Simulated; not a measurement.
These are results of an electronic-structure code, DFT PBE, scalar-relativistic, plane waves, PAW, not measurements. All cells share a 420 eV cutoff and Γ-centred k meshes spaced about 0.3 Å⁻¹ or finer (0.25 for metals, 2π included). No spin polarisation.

All energies are static (0 K, no zero-point motion).

Two relaxed structures of Ta₄Ge:

A.

```yaml
crystal:
  lattice:
    - [-3.57948, 3.57948, 1.74213]
    - [3.57948, -3.57948, 1.74213]
    - [3.57948, 3.57948, -1.74213]
  atoms:
    - { symbol: Ta, position: [0.40705, 0.79930, 0.20635] }
    - { symbol: Ta, position: [0.59295, 0.20070, 0.79365] }
    - { symbol: Ta, position: [0.20070, 0.40705, 0.60776] }
    - { symbol: Ta, position: [0.79930, 0.59295, 0.39224] }
    - { symbol: Ge, position: [0.00000, 0.00000, 0.00000] }
```

B.

```yaml
crystal:
  lattice:
    - [2.33827, 1.35000, 4.68865]
    - [-2.33827, 1.35000, 4.68865]
    - [0.00000, -2.70000, 4.68865]
  atoms:
    - { symbol: Ta, position: [0.40229, 0.40229, 0.40229] }
    - { symbol: Ta, position: [0.59771, 0.59771, 0.59771] }
    - { symbol: Ta, position: [0.79892, 0.79892, 0.79892] }
    - { symbol: Ta, position: [0.20108, 0.20108, 0.20108] }
    - { symbol: Ge, position: [0.00000, 0.00000, 0.00000] }
```

Task: Which placement of the atoms is lower in energy, and by how much?

Result: A is lower, by 90 meV/atom. The two share one framework of sites and differ in which element sits where. A has Ta and Ge ordered on bcc sites, space group I4/m (No. 87), 17.9 Å³/atom and no gap on its mesh; B has Ta and Ge ordered on bcc sites, space group R-3m (No. 166), 17.8 Å³/atom and no gap. Counting Ta atoms around Ge (those within 1.25 times the shortest such distance or 1.15 times the sum of covalent radii; a plus sign parts nearer from farther groups), A has Ge 8+4 and B has Ge 8+6. In A, around Ta lie 6 Ta at 2.84–2.93 Å, 2 Ge at 2.84 Å, 3 Ta at 3.17 Å, 1 Ge at 3.25 Å and 2 Ta at 3.48 Å; Ge is surrounded by 8 Ta at 2.84 Å, 4 Ta at 3.25 Å and 2 Ge at 3.48 Å. In B, Ta on its first site is surrounded by 5 Ta at 2.75–2.84 Å, 3 Ge at 2.87 Å and 6 Ta at 3.28–3.32 Å; Ta on its second site has 1 Ge at 2.83 Å, 7 Ta at 2.83–2.87 Å, 3 Ta at 3.28 Å and 3 Ge at 3.28 Å; Ge is surrounded by 8 Ta at 2.83–2.87 Å and 6 Ta at 3.28 Å. Both come from trial cells of a structure search, whose lowest cell (I4/mmm, 17.6 Å³/atom) lies 86 meV/atom below the lower of the two.

These runs have no spin–orbit coupling, which can matter for Ta. Cells relaxed within their symmetry can be saddle points.

Time and hardware: 3 of the runs behind this (PBE cell relaxation; inputs of 5 atoms) took 3.4 to 6.8 min of wall time each, on one thread of AMD EPYC 7R43 (Zen 3). Launch command: `dft run input.yaml --threads 1 --pin off --max-ram 2560MiB --backend cpu --events-out ev --progress --plain --runs-dir out`. The hosts were shared, so the times are rough. The program was a development build.
